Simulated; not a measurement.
## Calculated coordination and 123Sb quadrupole coupling for Th3Sb4 under strain

Cell: a structure deposited in the COD, relaxed with r2SCAN at fixed cell and then changed (equal xy, yz and zx engineering shear strains of +2 %).

```xyz
14
Lattice="-4.5923 4.6860 4.6860 4.6860 -4.5923 4.6860 4.6860 4.6860 -4.5923" Properties=species:S:1:pos:R:3 pbc="T T T"
Th    3.5379    0.0586    2.3781
Th    2.3781    3.5379    0.0586
Th    1.2418    0.0820    7.0407
Th    7.0407    1.2418    0.0820
Th    0.0586    2.3781    3.5379
Th    0.0820    7.0407    1.2418
Sb    0.7593    0.7593    0.7593
Sb   -1.5197    1.6454    6.2846
Sb   -0.6976    3.9416    0.7764
Sb    6.2846   -1.5197    1.6454
Sb    0.7764   -0.6976    3.9416
Sb    3.1492    3.1492    3.1492
Sb    3.9416    0.7764   -0.6976
Sb    1.6454    6.2846   -1.5197
```

Atom numbers follow the list; atoms alike are taken as one site, whose name carries the number of the first.

The numbers come from a DFT calculation (r2SCAN, plane waves and PAW, scalar-relativistic, 500 eV cutoff, Γ-centred 4×4×4 k-points, Fermi–Dirac smearing 0.02 eV).

Q(123Sb) = -692.0 mb.

Task: Rank these Sb sites by |C_Q|, smallest first.
A. Sb8: 6 Th at 3.18–3.33 Å, 3 Sb at 3.50–3.55 Å; also 2 Sb at 4.03 Å
B. Sb7: 6 Th at 3.21–3.29 Å, 3 Sb at 3.50 Å

Result: B (45.4 MHz, η = 0.00), A (64.0 MHz, η = 0.67).

An axis of threefold or higher order runs through Sb7, so V_zz lies along it and η is zero. Like point charges on the first shell alone (each adding as 1/d³) would give the same order.

Without spin–orbit coupling the gradients at and beside Th can be off by some per cent, at some sites by more. With these PAW files V_zz is typically within 2 to 3 % of all-electron values, but misses above 10 % occur on Sb. With a gap of 0.2 eV on this mesh, the gradients can still move by some per cent as the k-mesh gets denser.

Time and hardware: the run behind this (14 atoms in its input) took 3 min on one thread of Arm Neoverse V2. Command: `dft run input.yaml --threads 1 --pin off --max-ram 3072MiB --backend cpu --events-out ev --progress --plain --runs-dir out`. The host was shared, and the program was a development build.
